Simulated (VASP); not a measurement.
# Nb(110)-c(2x2)-Br, hollow site: relaxation and electronic structure, part 3 of 4

Aim: model Nb(110)-c(2x2)-Br, hollow site by a slab and find how far its highest filled level lies below the vacuum.

VASP 6.6.1; PBE with D3(BJ), spin-polarised, with small moments to start from; plane waves and PAW (Nb_pv, Br).

So far. Step 2 (Surface relaxation): The run ended after 21 ionic steps, 0.441 eV below its first step, once the forces on the free atoms met EDIFFG = -0.03.

### 3. Potential and states of the slab (continued)

ELF of up spins in the ca plane at fractional y = 0.000, with atoms of Nb and Br within 0.2 Å of it. It is the smooth field of the valence electrons, not physical close to the nuclei.

Values, 7 rows by 16 columns, each cell a mean:
```
0.22 0.37 0.46 0.34 0.23 0.26 0.44 0.33 0.71 0.68 0.79 0.20 0.01 0.00 0.00 0.00
0.30 0.31 0.30 0.32 0.29 0.27 0.32 0.23 0.70 0.83 0.73 0.17 0.01 0.00 0.00 0.00
0.44 0.28 0.26 0.28 0.45 0.46 0.27 0.26 0.38 0.74 0.47 0.07 0.06 0.00 0.00 0.00
0.44 0.32 0.09 0.30 0.42 0.44 0.25 0.16 0.18 0.18 0.08 0.01 0.03 0.00 0.00 0.00
0.40 0.27 0.31 0.28 0.42 0.42 0.26 0.28 0.08 0.04 0.02 0.00 0.00 0.00 0.00 0.00
0.31 0.33 0.36 0.34 0.29 0.26 0.41 0.30 0.26 0.49 0.29 0.04 0.00 0.00 0.00 0.00
0.14 0.38 0.44 0.34 0.18 0.25 0.49 0.34 0.64 0.86 0.67 0.13 0.02 0.00 0.00 0.00
```
Columns run along c (16.0 Å, from fractional 0.32 to 0.93 of the cell), rows up along a (4.7 Å). Atoms in or near the plane, at fractional coordinates: Nb at (0.33, 0.00), Nb at (0.41, 0.50), Nb at (0.50, 0.99), Nb at (0.58, 0.49), Br at (0.66, 0.88).

The density of states holds every band computed, so its fall toward the upper end of the range is no gap.

The map of layer states is cut here 0.5 eV above the Fermi level, so it leaves out the states above that.

The vacuum level lies 3.92 eV above the Fermi level at the upper face; the two faces differ by 0.60 eV, the step that the slab's dipole of -0.052 e·Å makes.

VASP counts the dipole in electrons times Å, so a positive number points the physical dipole along −c.

The program found no field-free point at its default tolerance, but its printed level agrees with the flat part of the planar average.

On this mesh the fine structure of the density of states is sampling noise, and high empty states may be cut by the number of bands.

### 4. Tunnelling image, filled states within 1 eV

A partial density over this window, at constant height above the top atom, is the Tersoff-Hamann picture of a tunnelling image.

INCAR

```
SYSTEM = Nb8Br
PREC = Normal
ENCUT = 300
EDIFF = 1E-05
NELM = 120
ISMEAR = -1
SIGMA = 0.1
LREAL = .FALSE.
ALGO = Fast
GGA = PE
IVDW = 12
NBANDS = 80
ISPIN = 2
MAGMOM = 0.6 0.6 0.6 0.6 0.6 0.6 0.6 0.6 0.6
LASPH = .TRUE.
LMAXMIX = 4
LWAVE = .FALSE.
LCHARG = .FALSE.
ISTART = 1
LPARD = .TRUE.
NBMOD = -3
EINT = -1 0
LSEPB = .FALSE.
LSEPK = .FALSE.
```

POSCAR

```
Nb8Br
1.0
    4.6669047558      0.0000000000      0.0000000000
    0.0000000000      3.3000000000      0.0000000000
    0.0000000000      0.0000000000     26.4232595255
Nb Br
8 1
Direct
    0.9972763064      0.0000000000      0.3269001500
    0.4982835647      0.5000000000      0.3266432935
    0.9958341244      0.5000000000      0.4113264956
    0.4956387347      0.0000000000      0.4120296722
    0.9940057694      0.0000000000      0.4985306901
    0.4931583655      0.5000000000      0.5000835134
    0.0026019238      0.5000000000      0.5868059192
    0.4853969113      0.0000000000      0.5849110434
    0.8778042997      0.0000000000      0.6642996733
```

KPOINTS

```
Automatic mesh
0
Gamma
6 8 1
0 0 0
```

Potentials, in the order of the species: Nb_pv and Br (PBE family, release 64).

The WAVECAR or CHGCAR of an earlier step is read.

Launch:

```bash
$ mpirun -np 4 vasp_std
```

What it wrote:

```text
[banner, memory and clock lines left out]
running    4 mpi-ranks, on    1 nodes
 distrk:  each k-point on    4 cores,    1 groups
 distr:  one band on    1 cores,    4 groups

 POSCAR found type information on POSCAR NbBr
 POSCAR found :  2 types and       9 ions
 LDA part: xc-table for (Slater+PW92), standard interpolation
 found WAVECAR, reading the header
 POSCAR, INCAR and KPOINTS ok, starting setup
 FFT: planning ... GRIDC
 FFT: planning ... GRID_SOFT
 FFT: planning ... GRID
 reading WAVECAR
 the WAVECAR file was read successfully
Calculating partial charge density.
NDMOD =  -3
Energy range w.r.t. Fermi energy from INCAR:   -1.000   0.000
Efermi =   -0.313
No KPOINTS given: use all of them.

*****************************************************
* Parameters from pardens
*****************************************************

NBMOD is set to  -3
Selected energy range (EINT)   -1.3131  -0.3131
Selected all k-points to calculate charge density.
k-point no.    1; bands inside the range    4
  42  43  44  45
k-point no.    2; bands inside the range    3
  42  43  44
k-point no.    3; bands inside the range    6
  40  41  42  43  44  45
k-point no.    4; bands inside the range    4
  41  42  43  44
k-point no.    5; bands inside the range    5
  42  43  44  45  46
k-point no.    6; bands inside the range    6
  42  43  44  45  46  47
k-point no.    7; bands inside the range    7
  42  43  44  45  46  47  48
k-point no.    8; bands inside the range    7
  42  43  44  45  46  47  48
k-point no.    9; bands inside the range    6
  43  44  45  46  47  48
k-point no.   10; bands inside the range    6
  43  44  45  46  47  48
k-point no.   11; bands inside the range    7
  44  45  46  47  48  49  50
k-point no.   12; bands inside the range    9
  43  44  45  46  47  48  49  50  51
k-point no.   13; bands inside the range    7
  43  44  45  46  47  48  49
k-point no.   14; bands inside the range    8
  42  43  44  45  46  47  48  49
k-point no.   15; bands inside the range    6
  43  44  45  46  47  48
k-point no.   16; bands inside the range    3
  45  46  47
k-point no.   17; bands inside the range    7
  43  44  45  46  47  48  49
k-point no.   18; bands inside the range    8
  41  42  43  44  45  46  47  48
k-point no.   19; bands inside the range    2
  44  45
k-point no.   20; bands inside the range    1
  44
Finished calculating partial charge density.
VASP will stop now.
```

Wall time 2 s (4 MPI ranks of Intel Xeon 6975P-C (Granite Rapids), shared host).

From OUTCAR (step 4):

```text
The static configuration has the point symmetry C_1h.

 Found     20 irreducible k-points:

   NELECT =      95.0000    total number of electrons

[... 8 parts as in an earlier step ...]
```

Local density of states in the window along a and b. Constant height, 2.5 Å above the top atom.

Ten even steps from '0' (0.29 × 1e-4 e/Å³) to '9' (1.55 × 1e-4 e/Å³), each cell a mean:
```
876543221100011223456778999999
876543211100011223455678899998
776543211000011123445677889988
765433211000001122345667788887
655432110000001122344566777777
554322110000000112234455666666
544321110000000111233445566665
443221100000000011223344555555
333211000000000011222334444444
332211000000000011122333444443
322211000000000001122333444443
332211000000000001122333444443
332211000000000011122334444444
433221100000000011223344555554
543321100000000111233445556655
554322110000000112234455666666
655432110000001122334556677777
765432211000001122345567778887
766543211000011123445677888888
876543211100011223455678899998
876543221100011223456778999999
876543221100011223456778999999
```
Columns: along a (fractional) from 0 to 0.975; rows upwards: along b (fractional) from 0 to 0.964.

Partial charge density in the ca plane at fractional y = 0.000, with atoms of Nb and Br within 0.2 Å of it. It is the smooth field of the valence electrons, not physical close to the nuclei.

Ten steps, logarithmic in the rise over the least value, from '0' (-0.02 Å⁻³) to '9' (0.34 Å⁻³), each cell a mean:
```
99887666666789876665544554554433333333333333
88766666666678765555544540444433333333333333
77655566666677655555544455554433333333333333
66555577766666666667654455544433333333333333
66556788766666666778875444444333333333333333
66666899876666667889987544443333333333333333
66666799776666667789987544433333333333333333
66555688666666666678776544433333333333333333
76655567666666666667665444333333333333333333
78665566666677755666655444443333333333333333
89876666666679866666554444444333333333333333
99987666666789976665544455554433333333333333
```
Columns run along c (16.0 Å, from fractional 0.32 to 0.93 of the cell), rows up along a (4.7 Å). Atoms in or near the plane, at fractional coordinates: Nb at (0.33, 0.00), Nb at (0.41, 0.50), Nb at (0.50, 0.99), Nb at (0.58, 0.49), Br at (0.66, 0.88).

Shared out to the nearest atoms, the partial charge density (by size) has 98 % on Nb; its largest share on one atom is 15 % (Nb2), and it takes 7 of the 9 atoms to pass 80 %.

Between its 5th and 95th percentile the partial density varies by a factor of 4.3, which sets the contrast of the image.

### 5. Tunnelling image, empty states within 1 eV

A partial density over this window, at constant height above the top atom, is the Tersoff-Hamann picture of a tunnelling image.

INCAR, as its differences from that of step 4:

```diff
@@ -21,3 +21,3 @@
 NBMOD = -3
-EINT = -1 0
+EINT = 0 1
 LSEPB = .FALSE.
```

POSCAR is that of step 4.

KPOINTS is that of step 4.

The run starts from files that an earlier step left in the folder.

Launch:

```bash
$ mpirun -np 4 vasp_std
```

What it wrote:

```text
[banner, memory and clock lines left out]
 POSCAR found type information on POSCAR NbBr
 POSCAR found :  2 types and       9 ions
 LDA part: xc-table for (Slater+PW92), standard interpolation
 found WAVECAR, reading the header
 POSCAR, INCAR and KPOINTS ok, starting setup
 FFT: planning ... GRIDC
 FFT: planning ... GRID_SOFT
 FFT: planning ... GRID
 reading WAVECAR
 the WAVECAR file was read successfully
Calculating partial charge density.
NDMOD =  -3
Energy range w.r.t. Fermi energy from INCAR:    0.000   1.000
Efermi =   -0.313
No KPOINTS given: use all of them.

NBMOD is set to  -3
Selected energy range (EINT)   -0.3131   0.6869
Selected all k-points to calculate charge density.
k-point no.    1; bands inside the range    5
  46  47  48  49  50
k-point no.    2; bands inside the range    7
  45  46  47  48  49  50  51
k-point no.    3; bands inside the range    8
  46  47  48  49  50  51  52  53
k-point no.    4; bands inside the range    9
  45  46  47  48  49  50  51  52  53
k-point no.    5; bands inside the range    4
  47  48  49  50
k-point no.    6; bands inside the range    4
  48  49  50  51
k-point no.    7; bands inside the range    3
  49  50  51
k-point no.    8; bands inside the range    4
  49  50  51  52
k-point no.    9; bands inside the range    3
  49  50  51
k-point no.   10; bands inside the range    4
  49  50  51  52
k-point no.   11; bands inside the range    2
  51  52
k-point no.   12; bands inside the range    1
  52
k-point no.   13; bands inside the range    4
  50  51  52  53
k-point no.   14; bands inside the range    3
  50  51  52
k-point no.   15; bands inside the range    3
  49  50  51
k-point no.   16; bands inside the range    3
  48  49  50
k-point no.   17; bands inside the range    4
  50  51  52  53
k-point no.   18; bands inside the range    4
  49  50  51  52
k-point no.   19; bands inside the range    4
  46  47  48  49
k-point no.   20; bands inside the range    4
  45  46  47  48
Finished calculating partial charge density.
VASP will stop now.

[... 2 parts as in an earlier step ...]
```

Elapsed: 2.2 s, on 4 MPI ranks; 6.3 s of CPU time.

Parts of OUTCAR (step 5):

```text
   NELECT =      95.0000    total number of electrons

[... 8 parts as in an earlier step ...]

[... 2 further parts left out ...]
```

Local density of states in the window along a and b. Constant height, 2.5 Å above the top atom.

Values in units of 1e-4 e/Å³, 12 rows by 16 columns, each cell a mean:
```
4.1 3.2 2.3 1.8 1.6 1.6 1.8 2.2 2.9 3.8 4.7 5.5 6.1 6.3 5.9 5.1
3.9 3.0 2.3 1.8 1.6 1.6 1.8 2.2 2.9 3.6 4.5 5.3 5.8 5.9 5.6 4.9
3.7 2.9 2.2 1.7 1.5 1.5 1.7 2.1 2.7 3.4 4.2 4.9 5.4 5.5 5.1 4.5
3.3 2.7 2.0 1.7 1.5 1.5 1.7 2.0 2.5 3.1 3.8 4.4 4.8 4.9 4.7 4.1
3.1 2.5 1.9 1.6 1.4 1.5 1.6 1.9 2.4 2.9 3.5 4.1 4.4 4.5 4.2 3.8
2.9 2.4 1.9 1.6 1.4 1.4 1.6 1.9 2.3 2.8 3.4 3.9 4.2 4.3 4.0 3.5
3.0 2.4 1.9 1.6 1.4 1.4 1.6 1.9 2.4 2.9 3.4 3.9 4.3 4.3 4.1 3.6
3.2 2.5 2.0 1.6 1.5 1.5 1.6 1.9 2.4 3.0 3.7 4.2 4.6 4.7 4.4 3.9
3.5 2.7 2.1 1.7 1.5 1.5 1.7 2.0 2.6 3.2 4.0 4.6 5.1 5.1 4.8 4.3
3.8 2.9 2.2 1.8 1.5 1.5 1.8 2.2 2.8 3.5 4.4 5.1 5.6 5.7 5.3 4.7
4.0 3.1 2.3 1.8 1.6 1.6 1.8 2.2 2.9 3.7 4.6 5.4 6.0 6.1 5.7 5.0
4.1 3.2 2.4 1.9 1.6 1.6 1.8 2.2 2.9 3.8 4.8 5.6 6.2 6.3 6.0 5.2
```
Columns: along a (fractional) from 0 to 0.975; rows upwards: along b (fractional) from 0 to 0.964.

Partial charge density in the ca plane at fractional y = 0.000, with atoms of Nb and Br within 0.2 Å of it. It is the smooth field of the valence electrons, not physical close to the nuclei.

Ten even steps from '0' (-0.02 Å⁻³) to '9' (0.27 Å⁻³), each cell a mean:
```
68532111112345432111111121111000000000000000
34321111111123211111111110011100000000000000
22111111111112111111111111111100000000000000
22111122111111111123211111111000000000000000
21111233221111112366421111110000000000000000
11112355432111112589753111100000000000000000
21112345421111112369653211000000000000000000
21111123211111111235433211000000000000000000
22111112111111111112332111000000000000000000
32211111111122111112222110000000000000000000
46421111111234211111221111110000000000000000
79632111122456532111111112111000000000000000
```
Columns run along c (16.0 Å, from fractional 0.32 to 0.93 of the cell), rows up along a (4.7 Å). Atoms in or near the plane, at fractional coordinates: Nb at (0.33, 0.00), Nb at (0.41, 0.50), Nb at (0.50, 0.99), Nb at (0.58, 0.49), Br at (0.66, 0.88).

Shared out to the nearest atoms, the partial charge density (by size) has 96 % on Nb; its largest share on one atom is 16 % (Nb1), and it takes 7 of the 9 atoms to pass 80 %.

Between its 5th and 95th percentile the partial density varies by a factor of 3.9, which sets the contrast of the image.

### 6. Putting the energies together

This step: slab, PBE + D3(BJ); plane waves and PAW (VASP 6.6.1).

No new run; the numbers come from the runs before.

(Continued in part 4 of 4.)

[Lines on the potential files, build, host, timing and source positions are cut from VASP's logs without a mark.]

[Logs are printed without paths, hosts, clocks, repeated set-up lines and the standing remarks that a program may print on its own settings, such as how far it seeks lower states.]

[Hosts, paths, dates, database ids (printed as entryN), source tags and the programs' standing remarks are cut or masked in the printed files.]

[In band tables of VASP the shares of atoms and orbitals are scaled to a sum of 1 inside the atoms' spheres.]

[Runs that stopped without an error message from VASP are left out.]
